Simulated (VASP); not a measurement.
Runs of VASP 6.6.1 on Si2HC2. The cell holds a slab with vacuum, 10 atoms: a = 3.080 Å, b = 3.080 Å, c = 23.790 Å, α = 90.00°, β = 90.00°, γ = 120.00°. 

| level | potentials or basis | gap on the mesh (eV) | largest force (eV/Å) |
| --- | --- | --- | --- |
| PBEsol | VASP PAW PBE potentials, release 64 (C, Si, H) | 2.41 | 0.01 |
| PBE | VASP PAW PBE potentials, release 64 (C, Si, H) | (a) | 0.01 |
| r2SCAN | VASP PAW PBE potentials, release 64 (C, Si, H) | 2.94 | - |
| LDA | VASP PAW LDA potentials, release 64 (C, Si, H) | 2.48 | - |

Alike in all rows: task relaxation of the atoms; no spin polarisation; cell atoms relaxed; k mesh 8 × 8 × 1; cutoff (eV) 450; smearing gaussian 0.05 eV.

**Question.** Fill in the values left out.

**Answer.** (a) 2.52.

Caveats: the PAW data sets were made with another functional, which shifts forces and pressure a little (some runs).

A k mesh can miss the band edges.

Not every run made on this cell is shown here.

Wall-clock times with 10 atoms in the input: PBE relaxation, 3.8 min; PBEsol relaxation, 5.6 min; LDA relaxation, 6.5 min; r2SCAN relaxation, 36 min. They ran on one MPI rank of various Intel Xeon processors. This isn't a like-for-like benchmark. The hosts were shared with other jobs, which can slow a run.
